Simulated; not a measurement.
The calculation used DFT PBE, scalar-relativistic, plane waves, PAW. All cells share a 420 eV cutoff and Γ-centred k meshes spaced at most about 0.3 Å⁻¹ (about 0.25 or finer for metals, 2π included). Spin is collinear.

Each guess is relaxed in cell and atoms at zero pressure, on a coarse mesh first where it starts far from rest and then on a converged one. The steps can't lower the symmetry of the start, but it can rise. Energies are static (0 K, no zero-point motion).

Two unrelaxed guesses for GdAl2As3:

A. (collinear spin from parallel moments)

Space group P6/mmm (No. 191). a = 4.609 Å, b = 4.609 Å, c = 7.798 Å, α = 90.00°, β = 90.00°, γ = 120.00°
```tsv
atom	site	symmetry	x	y	z
Gd	1a	6/mmm	0.0000	0.0000	0.0000
Al	2e	6mm	0.0000	0.0000	0.2847
As	1b	6/mmm	0.0000	0.0000	0.5000
As	2c	-6m2	0.3333	0.6667	0.0000
```

B. (collinear spin from parallel moments)

Space group P4/mmm (No. 123). a = 3.447 Å, b = 3.447 Å, c = 10.306 Å, α = 90.00°, β = 90.00°, γ = 90.00°
```json
{"atom": "Gd", "site": "1a", "symmetry": "4/mmm", "x": "0.0000", "y": "0.0000", "z": "0.0000"}
{"atom": "Al", "site": "2g", "symmetry": "4mm", "x": "0.0000", "y": "0.0000", "z": "0.3343"}
{"atom": "As", "site": "2h", "symmetry": "4mm", "x": "0.5000", "y": "0.5000", "z": "0.1837"}
{"atom": "As", "site": "1d", "symmetry": "4/mmm", "x": "0.5000", "y": "0.5000", "z": "0.5000"}
```

Question: Which guess leads to the lower structure, and by how much?

Answer: B ends lower, by 0.83 eV/atom. A: P6/mmm at 23.9 Å³/atom → P6/mmm at 40.1 Å³/atom; B: P4/mmm at 20.4 Å³/atom → P4/mmm at 20.0 Å³/atom. Counting As atoms around Al and Gd (those within 1.25 times the shortest such distance or 1.15 times the sum of covalent radii; the shortest distance is added where it is long for a bond), the end of A has Gd 6, Al 1 and the end of B has Gd 8, Al 8 from 2.9 Å. End of A. Conventional cell: a = 5.067 Å, c = 10.816 Å. Gd is surrounded by 6 As at 2.93 Å and 2 Al at 3.09 Å; Al is surrounded by 1 As at 2.31 Å and 1 Gd at 3.09 Å; As on a site of symmetry 6/mmm has 2 Al at 2.31 Å; 1 more site not described. End of B. Conventional cell: a = 3.675 Å, c = 8.878 Å. Gd has 8 As at 3.06 Å, 2 Al at 3.06 Å and 4 Gd at 3.68 Å; Al is surrounded by 1 Al at 2.75 Å, 8 As at 2.94–2.98 Å and 1 Gd at 3.06 Å; As on a site of symmetry 4mm is surrounded by 1 As at 2.83 Å, 4 Al at 2.98 Å, 4 Gd at 3.06 Å, 1 As at 3.22 Å and 4 As at 3.68 Å; 1 more site not described.

Ends held by symmetry can be saddle points. The 4f shell of Gd is treated without a Hubbard U, which places its levels poorly. Another magnetic order may lie lower.
